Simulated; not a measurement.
**PaO (rocksalt): equation of state and elastic constants**

The task here is to estimate one member of a computed series from the others.

Program: an electronic-structure code. Level of theory: DFT PBE, scalar-relativistic, plane waves, PAW. These are calculated values, not measurements.

## The system as given

It takes space group Fm-3m (No. 225, cubic). Conventional cell: a = 4.934 Å, b = 4.934 Å, c = 4.934 Å, α = 90.00°, β = 90.00°, γ = 90.00°. Pa (site symmetry m-3m) has 6 O at 2.47 Å as nearest neighbours. O (site symmetry m-3m) has 6 Pa at 2.47 Å as nearest neighbours.

Coordinates:

```
CELL_PARAMETERS angstrom
0.00000 2.46720 2.46720
2.46720 0.00000 2.46720
2.46720 2.46720 0.00000
ATOMIC_POSITIONS crystal
Pa 0.50000 0.50000 0.50000
O 0.00000 0.00000 0.00000
```

This cell comes from an earlier session at PBE: 15.018 Å³/atom at 0.00 GPa, on a 12×12×12 mesh.

Volume factors to run: 0.980, 1.020, 0.960, 1.040, 1.070, 1.100, 0.945.

The first run:

File input.yaml:

```yaml
crystal:
  lattice:
    - [0.0, 2.4506422419, 2.4506422419]
    - [2.4506422419, 0.0, 2.4506422419]
    - [2.4506422419, 2.4506422419, 0.0]
  atoms:
    - { symbol: Pa, position: [0.5, 0.5, 0.5], spin: 0.34 }
    - { symbol: O, position: [0.0, 0.0, 0.0] }
basis:
  ecutwfc: 420
  ecutrho_ratio: 4
kpoints:
  mp_grid: { grid: [12, 12, 12] }
hamiltonian:
  xc: pbe
scf:
  occupations: { method: gaussian, width: 0.05 }
output:
  forces: true
  stress: true
  eigenvalues: true
  populations: true
magnetization:
  spin_polarized: true
```

Steps of the session up to this table: Scaling the volume by 0.980; Scaling the volume by 1.020; Scaling the volume by 0.960; Scaling the volume by 1.040; Volume × 1.070; At 1.100 of the relaxed volume; At 0.945 of the relaxed volume.

One of the session's tables, all rows but one given; the rest of the session is left out.

It belongs to the step «Energy and pressure against volume». 

| volume (Å³/atom) | energy (meV/atom) | pressure (GPa) | moment of atom 1 (μB) |
| --- | --- | --- | --- |
| 14.192 | 30.89 | 12.65 | 0.29 |
| 14.417 | 15.84 | 8.88 | 0.30 |
| 14.718 | 3.71 | 4.17 | 0.30 |
| 15.018 | 0.00 | 0.00 | 0.31 |
| 15.318 | ? | ? | ? |
| 15.619 | 13.55 | -6.85 | 0.31 |
| 16.069 | 38.97 | -10.98 | 0.31 |
| 16.520 | 74.77 | -14.47 | 0.30 |

Q: Estimate the row for volume (Å³/atom) = 15.318 from the others.

Worked estimate for «energy (meV/atom)». A straight line through the neighbours (15.018, 0.00) and (15.619, 13.55) gives 0.00 + (13.55 − 0.00) × (15.318 − 15.018) / (15.619 − 15.018) = 6.76; a parabola fitted to 4 rows on both sides gives 3.69.

The run gave: energy (meV/atom): 3.60; pressure (GPa): -3.69; moment of atom 1 (μB): 0.31. In «energy (meV/atom)» the line misses by +3.16 and the parabola by +0.09.

To keep in mind: No U or exact exchange acts on the open f shell of Pa, so the metal found here may be the functional's error. Warnings in the runs' records: given moment on shells.

Time and hardware: 9 of the runs behind this (inputs of 2 atoms) took 4.6 to 26 s of wall time each (median 5.3 s), on 2 threads (processor not recorded). For example: PBE single point (7 runs), 4.6 to 6.1 s each; PBE elastic-constant run, 26 s. Each time covers all that its run computed. The program was a development build.
